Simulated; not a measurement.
A free-standing Janus 2H monolayer of HfSTe was relaxed with 5 functionals in a plane-wave code, cell and atoms free, the symmetry of the start kept (meshes: PBE 12×12×1, r2SCAN 12×12×1, PBEsol 12×12×1, LDA 12×12×1, HSE06 6×6×1). Simulation only: spin-unpolarised, and no claim that this is the phase found in nature.

The PBE result:
```cif
data_structure
_symmetry_space_group_name_H-M 'P 1'
_symmetry_Int_Tables_number 1
_cell_length_a 3.7214
_cell_length_b 3.7214
_cell_length_c 31.4195
_cell_angle_alpha 90.000
_cell_angle_beta 90.000
_cell_angle_gamma 120.000
_cell_volume 376.84
loop_
_atom_site_label
_atom_site_type_symbol
_atom_site_fract_x
_atom_site_fract_y
_atom_site_fract_z
_atom_site_occupancy
Hf1 Hf 0.33333 0.66667 0.29285 1
S1 S 0.66667 0.33333 0.33712 1
Te1 Te 0.66667 0.33333 0.22937 1
```
Periodic in the plane only; c spans the vacuum.

The sheet's in-plane cell has a = 3.721 Å, b = 3.721 Å (γ = 120.0°), and its outermost atoms lie 3.39 Å apart along the normal. Around Hf lie 3 S at 2.56 Å and 3 Te at 2.93 Å; around S lie 3 Hf at 2.56 Å; around Te lie 3 Hf at 2.93 Å.

Task: What lattice does r2SCAN give?

Result: a = 3.723 Å; the area differs by +0.1 % from PBE's. Around Hf lie 3 S at 2.56 Å and 3 Te at 2.91 Å; around S lie 3 Hf at 2.56 Å; around Te lie 3 Hf at 2.91 Å.

Task: What lattice does LDA give?

Result: a = 3.615 Å; the area differs by -5.7 % from PBE's. Hf has 3 S at 2.50 Å and 3 Te at 2.88 Å; S has 3 Hf at 2.50 Å; Te has 3 Hf at 2.88 Å.

Task: Held at the r2SCAN cell, what mean stress do LDA and PBE find, and does its sign point to their own minimum?

Result: Not in every case. LDA -3.22 N/m, and its relaxed area is -5.7 % from r2SCAN's; PBE +0.21 N/m, and its relaxed area is -0.1 % from r2SCAN's. Compression counts positive, so a positive stress asks for a larger cell. For PBE the signs differ: the stress is read with the atoms held, and they move too when that functional relaxes the cell.

Wall times with 3 atoms in the input: LDA single point, 7.6 s; PBE band structure, 9.8 s; LDA relaxation, 26 s; PBEsol relaxation, 32 s; PBE relaxation, 42 s; r2SCAN relaxation, 69 s; HSE06 relaxation, 6.3 min. They ran on 4 threads of Arm Neoverse V1. Launch command: `dft run input.yaml --threads 4 --pin off --max-ram 5529MiB --backend cpu --events-out ev --progress --plain --runs-dir out`. Each time covers all that its run computed. The hosts were shared, and the program was a development build.
